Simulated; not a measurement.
Theory: DFT PBE, scalar-relativistic, plane waves, PAW. Settings: cutoff 420 eV, Γ-centred meshes spaced at most about 0.3 Å⁻¹, and about 0.25 Å⁻¹ or finer for metals (2π included), Gaussian smearing. No spin polarisation.

These are static total energies at zero pressure.

Two forms of GeI were relaxed alike.

A. Space group Fm-3m (No. 225), cubic, a = 6.308 Å. Ge is surrounded by 6 I at 3.15 Å; around I lie 6 Ge at 3.15 Å.

B. Space group Pm-3m (No. 221), cubic, a = 3.791 Å. Around Ge lie 8 I at 3.28 Å and 6 Ge at 3.79 Å; I has 8 Ge at 3.28 Å and 6 I at 3.79 Å.

Question: Which is lower in energy, and by how much?

Answer: They are level within the accuracy (3 meV/atom apart, with B the lower in these runs). A has the rock salt type, space group Fm-3m (No. 225), 31.4 Å³/atom and no gap on its mesh; B has the caesium chloride type, space group Pm-3m (No. 221), 27.2 Å³/atom and no gap. Counting I atoms around Ge (those within 1.25 times the shortest such distance or 1.15 times the sum of covalent radii; the shortest distance is added where it is long for a bond), A has Ge 6 from 3.2 Å and B has Ge 8 from 3.3 Å. Even the lower one lies +0.37 eV/atom against the reference forms of the elements (uncorrected), so neither is stable at this level. Both come from invented guesses. The lowest form computed isn't among them: it has space group Cmcm (No. 63), 39.8 Å³/atom and lies 0.35 eV/atom below the best shown.

The k mesh leaves some 4 meV/atom of noise in the energy of each metallic cell. Spin–orbit coupling, which can matter for I, is left out. In Fm-3m, Pm-3m an odd number of electrons in the primitive cell allows no gap without spin; a larger cell or a magnetic state could open one. Cells relaxed within their symmetry can be saddle points. Some structure types and database cells were kept out of the candidates from the start, so a known form may be missing.
